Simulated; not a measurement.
The calculation used an electronic-structure code, DFT PBE, scalar-relativistic, plane waves, PAW. All cells share a 420 eV cutoff and Γ-centred k meshes spaced about 0.3 Å⁻¹ or finer (0.25 for metals, 2π included). No spin polarisation.

These are static total energies at zero pressure.

Two relaxed structures of W2Br3F2:

1.

```yaml
crystal:
  lattice:
    - [4.83478, 0.00000, 0.00000]
    - [0.00000, 14.53506, 0.00000]
    - [0.00000, 0.00000, 7.19522]
  atoms:
    - { symbol: W, position: [0.50000, 0.57724, 0.16695] }
    - { symbol: W, position: [0.00000, 0.92276, 0.83305] }
    - { symbol: W, position: [0.50000, 0.42276, 0.16695] }
    - { symbol: W, position: [0.00000, 0.07724, 0.83305] }
    - { symbol: Br, position: [0.50000, 0.86841, 0.80164] }
    - { symbol: Br, position: [0.00000, 0.63159, 0.19836] }
    - { symbol: Br, position: [0.00000, 0.00000, 0.50220] }
    - { symbol: Br, position: [0.50000, 0.13159, 0.80164] }
    - { symbol: Br, position: [0.00000, 0.36841, 0.19836] }
    - { symbol: Br, position: [0.50000, 0.50000, 0.49780] }
    - { symbol: F, position: [0.50000, 0.62758, 0.92093] }
    - { symbol: F, position: [0.00000, 0.87242, 0.07907] }
    - { symbol: F, position: [0.50000, 0.37242, 0.92093] }
    - { symbol: F, position: [0.00000, 0.12758, 0.07907] }
```

2.

```yaml
crystal:
  lattice:
    - [4.02413, 0.00000, 0.00000]
    - [0.00000, 13.71523, 0.00000]
    - [0.00000, 0.00000, 8.32133]
  atoms:
    - { symbol: W, position: [0.50000, 0.41860, 0.06760] }
    - { symbol: W, position: [0.00000, 0.08140, 0.93240] }
    - { symbol: W, position: [0.50000, 0.58140, 0.06760] }
    - { symbol: W, position: [0.00000, 0.91860, 0.93240] }
    - { symbol: Br, position: [0.50000, 0.50000, 0.35431] }
    - { symbol: Br, position: [0.00000, 0.00000, 0.64569] }
    - { symbol: Br, position: [0.50000, 0.65052, 0.79512] }
    - { symbol: Br, position: [0.00000, 0.15052, 0.20488] }
    - { symbol: Br, position: [0.50000, 0.34948, 0.79512] }
    - { symbol: Br, position: [0.00000, 0.84948, 0.20488] }
    - { symbol: F, position: [0.00000, 0.39470, 0.08604] }
    - { symbol: F, position: [0.50000, 0.10530, 0.91396] }
    - { symbol: F, position: [0.00000, 0.60530, 0.08604] }
    - { symbol: F, position: [0.50000, 0.89470, 0.91396] }
```

Task: Which form is favoured at zero pressure, and by what margin per atom?

Result: Cell 2 is lower, by 58 meV/atom. Cell 1 has space group Pmmn (No. 59), 36.1 Å³/atom and no gap on its mesh; cell 2 has space group Pmmn (No. 59), 32.8 Å³/atom and no gap. Counting Br or F atoms around W (for each partner element, those within 1.25 times its shortest distance or 1.15 times the sum of covalent radii, where it is the nearest in units of that sum or under 1.3), cell 1 and cell 2 both have W 4. Both come from trial cells of a structure search.

Weakly bound directions are ill-defined at this level, which has no dispersion term (Pmmn at 36.1 Å³/atom, Pmmn at 32.8 Å³/atom), and this can change margins and order among such cells. These runs have no spin–orbit coupling, which can matter for W. A magnetic state wasn't ruled out in cells without spin, among them Pmmn at 36.1 Å³/atom, Pmmn at 32.8 Å³/atom. Cells relaxed within their symmetry can be saddle points.

Timing: of two of the runs behind this (PBE cell relaxation; inputs of 14 atoms), the shorter needed 5.6 min of wall time and the longer 14 min, on 4 threads of Arm Neoverse V2. Launch command: `dft run input.yaml --threads 4 --pin off --max-ram 10240MiB --backend cpu --events-out ev --progress --plain --runs-dir out`. The hosts were shared, so the times are rough. The program was a development build.
